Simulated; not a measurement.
Input file:

```yaml
crystal:
  lattice:
    - [4.2565940106, 0.0, 0.0]
    - [-2.1282970053, 3.6863185468, 0.0]
    - [0.0, 0.0, 13.7353196743]
  atoms:
    - { symbol: Mg, position: [0.0, 0.0, 0.0] }
    - { symbol: Se, position: [0.0, 0.0, 0.1875] }
    - { symbol: Mg, position: [0.3333333333, 0.6666666667, 0.25] }
    - { symbol: Se, position: [0.3333333333, 0.6666666667, 0.4375] }
    - { symbol: Mg, position: [0.6666666667, 0.3333333333, 0.5] }
    - { symbol: Se, position: [0.6666666667, 0.3333333333, 0.6875] }
    - { symbol: Mg, position: [0.3333333333, 0.6666666667, 0.75] }
    - { symbol: Se, position: [0.3333333333, 0.6666666667, 0.9375] }
basis:
  ecutwfc: 420
kpoints:
  mp_grid: { grid: [6, 6, 2] }
hamiltonian:
  xc: pbe
scf:
  occupations: { method: gaussian, width: 0.02 }
output:
  forces: true
  stress: true
  eigenvalues: true
  populations: true
relax:
  adjacent_minimum: "off"
  f_tol: 0.01
  max_steps: 45
  cell: { stress_tol: 0.05 }
```

Run as
```bash
dft run input.yaml --threads 1 --pin off --max-ram 2560MiB --backend cpu --events-out ev --progress --plain --runs-dir out
```

Method: DFT PBE, scalar-relativistic, plane waves, PAW.

From the run's log, abridged (final results; tables in files aren't shown):

```
SCF 4 converged in 6 iterations: F = -29581.588217 eV  dr2 = 2.98e-11
SCF converged after 6 iterations
Free energy (F): -29581.588217 eV
Harris-Foulkes:  -29581.588217 eV  (|F-HF|=5.09e-11)
Internal energy: -29581.588217 eV  (E = F + TS)
E sigma→0 (E₀):  -29581.588217 eV
Fermi energy:    5.246432 eV
--- Per-component energies (eV) ---
  E_band       = -3116.071545
  E_kinetic    = 781.232936
  E_local      = -17771.142919  (includes V_loc(G=0)·N_el)
  E_nonlocal   = -2004.759028
  E_hartree    = 7828.932096
  E_xc         = -535.439247
  E_vxc        = -545.723473  (∫ρ·V_xc dr)
  E_paw        = -8813.475993  (= ΣΔE_a)
  E_vpaw       = 766.458708  (= ΣTr[D̂ρ^β])
  E_aug_tail   = -0.002329  (compensation charges beyond the density's cutoff)
  E_ewald      = -9066.933732
  E_smearing   =  0.000000  (= −TS)
--- Forces (eV/Å), atoms counted from 1 ---
  atom   1  Mg     0.00000000     0.00000000     0.00323332
  atom   2  Se     0.00000000     0.00000000     0.00401074
  atom   3  Mg     0.00000000     0.00000000    -0.00252933
  atom   4  Se     0.00000000     0.00000000    -0.00471179
  atom   5  Mg     0.00000000     0.00000000     0.00323332
  atom   6  Se     0.00000000     0.00000000     0.00401074
  atom   7  Mg     0.00000000     0.00000000    -0.00252933
  atom   8  Se     0.00000000     0.00000000    -0.00471179
--- Stress (GPa, compression-positive) ---
        0.005929       0.000000       0.000000
        0.000000       0.005929       0.000000
        0.000000       0.000000      -0.008554
  P = ⅓ Tr σ = 0.0011 GPa (0.011 kbar)
--- Band table (eV; the first three rows and the last of 14) ---
  k-point 0: bands = ["-70.4962", "-70.4962", "-70.4945", "-70.4945", "-41.5733", "-41.5733", "-41.5729", "-41.5729", "-41.5729", "-41.5729", "-41.5691", "-41.5691", "-41.5691", "-41.5691", "-41.5659", "-41.5659", "-41.5659", "-41.5659", "-41.5649", "-41.5649", "-41.5614", "-41.5614", "-41.5614", "-41.5614", "-37.2522", "-37.2520", "-37.2497", "-37.2497", "-37.2497", "-37.2497", "-37.2494", "-37.2492", "-37.2484", "-37.2484", "-37.2484", "-37.2484", "-7.5920", "-7.3425", "-7.3380", "-7.0540", "0.8374", "2.0232", "2.0453", "3.5498", "3.5498", "3.7192", "3.7192", "3.7498", "3.7498", "3.9389", "3.9389", "3.9722", "6.5207", "7.9726", "7.9771", "8.1345", "10.7880", "10.7880", "10.8677", "10.8677" ...
  k-point 1: bands = ["-70.4962", "-70.4962", "-70.4945", "-70.4945", "-41.5733", "-41.5733", "-41.5729", "-41.5729", "-41.5729", "-41.5729", "-41.5691", "-41.5691", "-41.5691", "-41.5691", "-41.5659", "-41.5659", "-41.5659", "-41.5659", "-41.5649", "-41.5649", "-41.5614", "-41.5614", "-41.5614", "-41.5614", "-37.2521", "-37.2521", "-37.2497", "-37.2497", "-37.2497", "-37.2497", "-37.2493", "-37.2493", "-37.2484", "-37.2484", "-37.2484", "-37.2484", "-7.5213", "-7.5213", "-7.1421", "-7.1421", "1.1599", "1.1599", "3.2079", "3.2079", "3.6017", "3.6017", "3.6017", "3.6017", "3.8771", "3.8771", "3.8771", "3.8771", "7.2648", "7.2648", "8.0664", "8.0664", "10.8751", "10.8751", "10.8751", "10.8751" ...
  k-point 2: bands = ["-70.4962", "-70.4962", "-70.4945", "-70.4945", "-41.5733", "-41.5733", "-41.5729", "-41.5729", "-41.5729", "-41.5729", "-41.5691", "-41.5691", "-41.5691", "-41.5691", "-41.5659", "-41.5659", "-41.5659", "-41.5659", "-41.5649", "-41.5649", "-41.5614", "-41.5614", "-41.5614", "-41.5614", "-37.2521", "-37.2519", "-37.2500", "-37.2500", "-37.2498", "-37.2498", "-37.2493", "-37.2492", "-37.2487", "-37.2487", "-37.2485", "-37.2485", "-7.4851", "-7.2584", "-7.2541", "-7.0004", "1.0307", "1.9011", "1.9357", "2.8047", "2.9428", "3.2386", "3.3200", "3.3317", "3.5704", "3.5892", "3.8628", "3.8703", "7.5499", "8.6572", "8.7165", "8.9289", "9.8704", "10.1125", "10.3513", "10.7064", ...
  k-point 13: bands = ["-70.4962", "-70.4962", "-70.4945", "-70.4945", "-41.5733", "-41.5733", "-41.5728", "-41.5728", "-41.5727", "-41.5727", "-41.5691", "-41.5691", "-41.5691", "-41.5691", "-41.5658", "-41.5658", "-41.5657", "-41.5657", "-41.5648", "-41.5648", "-41.5614", "-41.5614", "-41.5614", "-41.5614", "-37.2519", "-37.2519", "-37.2508", "-37.2508", "-37.2503", "-37.2503", "-37.2494", "-37.2494", "-37.2492", "-37.2492", "-37.2490", "-37.2490", "-6.9344", "-6.9344", "-6.9335", "-6.9335", "1.3689", "1.3689", "1.3950", "1.3950", "1.9750", "1.9750", "2.2623", "2.2623", "3.0882", "3.0882", "3.1980", "3.1980", "8.5736", "8.5736", "9.6237", "9.6237", "10.1406", "10.1406", "10.5276", "10.5276 ...
--- Relaxed structure (3 steps of the walk, 3 accepted, 1 SCFs on fresh bases) ---
  F+E_penalty+E_count = -29581.58821650 eV   max|allowed force component| = 4.713e-3 eV/Å   (the final SCF, on the basis selected at the relaxed cell)
  cell:  # Å, volume = 215.4868 Å³
    - [4.24757140, 0.0, 0.0]
    - [-2.12378570, 3.67850474, 0.0]
    - [0.0, 0.0, 13.79140800]
  atoms:
    - { symbol: Mg, position: [0.0, 0.0, -0.00012634] }
    - { symbol: Se, position: [0.0, 0.0, 0.18808229] }
    - { symbol: Mg, position: [0.33333333, 0.66666666, 0.24920776] }
    - { symbol: Se, position: [0.33333333, 0.66666666, 0.43783628] }
    - { symbol: Mg, position: [0.66666666, 0.33333333, 0.49987365] }
    - { symbol: Se, position: [0.66666666, 0.33333333, 0.68808229] }
    - { symbol: Mg, position: [0.33333333, 0.66666666, 0.74920776] }
    - { symbol: Se, position: [0.33333333, 0.66666666, 0.93783628] }
--- Löwdin populations: 8 sites ---
  site symbol q [e]
     0     Mg      8.6068
     1     Se     17.2711
     2     Mg      8.6048
     3     Se     17.2691
     4     Mg      8.6068
     5     Se     17.2711
     6     Mg      8.6048
     7     Se     17.2691
  spilling = 0.004773 (of n_electrons = 104.000000)
```

The relaxation met its thresholds.

The run took 64 s on 1 thread of AMD EPYC 7R43 64-Core Processor (Zen 3), with other jobs on the host, peak memory 0.62 GiB.